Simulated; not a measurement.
# Zn2TeS: a single-point run

Aim: a sound single-point run of Zn2TeS. The structure is shown as the input types it. The cell is built on a prototype (ordering on zincblende) and needn't be the phase found in nature.

Method: density functional or hybrid calculation with the settings of its input, plane waves (as first typed).

6 further runs of the same task are left out: 1 for a known fault of the program, 5 that didn't finish.

## (1) The structure to begin with

The structure is tetragonal, space group P-4m2 (No. 115). Conventional cell: a = 4.082 Å, b = 4.082 Å, c = 5.724 Å, α = 90.00°, β = 90.00°, γ = 90.00°. Around S (site symmetry -4m2) lie 4 Zn at 2.39 Å. Zn (site symmetry 2mm) has 2 S at 2.39 Å and 2 Te at 2.60 Å as nearest neighbours. Te (site symmetry -4m2) has 4 Zn at 2.60 Å as nearest neighbours.

Structure file:

```
S Zn Te
1.0
     4.08247    0.00000    0.00000
     0.00000    4.08247    0.00000
     0.00000    0.00000    5.72430
S Zn Te
1 2 1
Direct
  0.00000 0.00000 0.00000
  0.00000 0.50000 0.78134
  0.50000 0.00000 0.21866
  0.50000 0.50000 0.50000
```

## (2) The run

Input file input.yaml:

```yaml
crystal:
  lattice:
    - [4.0824694091, 0.0, 0.0]
    - [0.0, 4.0824694091, 0.0]
    - [0.0, 0.0, 5.7243019582]
  atoms:
    - { symbol: S, position: [0.0, 0.0, 0.0] }
    - { symbol: Zn, position: [0.0, 0.5, 0.7813421481] }
    - { symbol: Te, position: [0.5, 0.5, 0.5] }
    - { symbol: Zn, position: [0.5, 0.0, 0.2186578519] }
kpoints:
  mp_grid: { grid: [4, 4, 4] }
hamiltonian:
  xc: pbe
scf:
  occupations: { method: fixed }
  n_extra_bands: 5
  max_iter: 71
output:
  forces: true
  stress: true
  eigenvalues: true
basis:
  ecutwfc: 80
```

Command:

```console
$ dft run input.yaml --threads 4 --pin off --max-ram 3686MiB --backend cpu --events-out ev --progress --plain --runs-dir out
```

Q: Will this input give a usable result? If not, why, and what should change?

The SCF settled after 13 cycles, but the program rejected the state: the PAW expansion on Zn puts 2.92 electrons into one spin orbital, where Pauli's rule allows one and the program refuses over 2. Such a state lies outside what the potentials can describe, so there is no result.

Look at the input: basis.ecutwfc is 80. The basis cutoff is far too low: the plane waves can't represent the orbitals near the cores. The potentials' recommended cutoff is 420 eV.

Remedy: delete basis.ecutwfc (the default then holds).

Time and hardware: of two timed runs behind this (inputs of 4 atoms; 1 unconverged or failed), the shorter lasted 0.65 s of wall time and the longer 2.5 s, on 4 threads (processor not recorded). The program was a development build.
